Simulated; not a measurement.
Method: DFT PBE, scalar-relativistic, plane waves, PAW. All cells share a 420 eV cutoff and Γ-centred k meshes spaced about 0.3 Å⁻¹ or finer (0.25 for metals, 2π included). No spin polarisation.

All energies are static (0 K, no zero-point motion).

Two relaxed structures of AgC2:

1.

```cif
data_structure
_symmetry_space_group_name_H-M 'Pmmn:1'
_symmetry_Int_Tables_number 59
_cell_length_a 2.5390
_cell_length_b 4.2779
_cell_length_c 8.5731
_cell_angle_alpha 90.000
_cell_angle_beta 90.000
_cell_angle_gamma 90.000
_cell_volume 93.12
loop_
_atom_site_label
_atom_site_type_symbol
_atom_site_symmetry_multiplicity
_atom_site_Wyckoff_symbol
_atom_site_fract_x
_atom_site_fract_y
_atom_site_fract_z
_atom_site_occupancy
Ag1 Ag 2 a 0.00000 0.00000 0.42826 1
C1 C 4 e 0.00000 0.83272 0.00022 1
```

2.

```cif
data_structure
_symmetry_space_group_name_H-M 'R3m:H'
_symmetry_Int_Tables_number 160
_cell_length_a 2.5549
_cell_length_b 2.5549
_cell_length_c 26.1874
_cell_angle_alpha 90.000
_cell_angle_beta 90.000
_cell_angle_gamma 120.000
_cell_volume 148.04
loop_
_atom_site_label
_atom_site_type_symbol
_atom_site_symmetry_multiplicity
_atom_site_Wyckoff_symbol
_atom_site_fract_x
_atom_site_fract_y
_atom_site_fract_z
_atom_site_occupancy
Ag1 Ag 3 a 0.00000 0.00000 0.00094 1
C1 C 3 a 0.00000 0.00000 0.16721 1
C2 C 3 a 0.33333 0.66667 0.16722 1
```

Task: Which would you expect to be lower, and how large is the difference?

Result: Cell 1 is lower, by 59 meV/atom. Cell 1 has space group Pmmn (No. 59), 15.5 Å³/atom and no gap on its mesh; cell 2 has space group R3m (No. 160), 16.4 Å³/atom and no gap. Counting C atoms around Ag (those within 1.25 times the shortest such distance or 1.15 times the sum of covalent radii, 1.27 where that leaves under three; a plus sign parts nearer from farther groups; the shortest distance is added where it exceeds 1.18 times the sum of covalent radii), cell 1 has Ag 2+4+4 from 3.7 Å and cell 2 has Ag 10+15 from 4.4 Å. Cell 1 and cell 2 both hold C–C nets. Even the lower one lies +0.26 eV/atom against the reference forms of the elements (uncorrected), so neither is stable at this level. In cell 1, Ag has 2 Ag at 2.54 Å and 4 Ag at 2.77 Å; C is surrounded by 3 C at 1.43–1.45 Å. In cell 2, Ag has 6 Ag at 2.55 Å; C on its first site is surrounded by 3 C at 1.48 Å; C on its second site is surrounded by 3 C at 1.48 Å. Both come from trial cells of a structure search.

Weakly bound directions are ill-defined at this level, which has no dispersion term (Pmmn, R3m), and this can change margins and order among such cells. Cell 1 has imaginary phonons (to 40i cm⁻¹ on its k mesh, which matters in a metal), so it may be a saddle point. A kick in its own cell came back all the same. With atoms moved at random, cell 2 (by 59 meV/atom) fell into a lower structure.

Wall times, where recorded: PBE cell relaxation (2 runs, 3 to 6 atoms), 10 s to 2 min each on one thread; PBE phonon run, 2.7 min on 3 threads. They ran on AMD EPYC 9R45 (Zen 5). Launch command of the longest: `dft run input.yaml --threads 3 --pin off --max-ram 7680MiB --backend cpu --events-out ev --progress --plain --runs-dir out`. Each time covers all that its run computed. The hosts were shared with other jobs. The program was a development build.
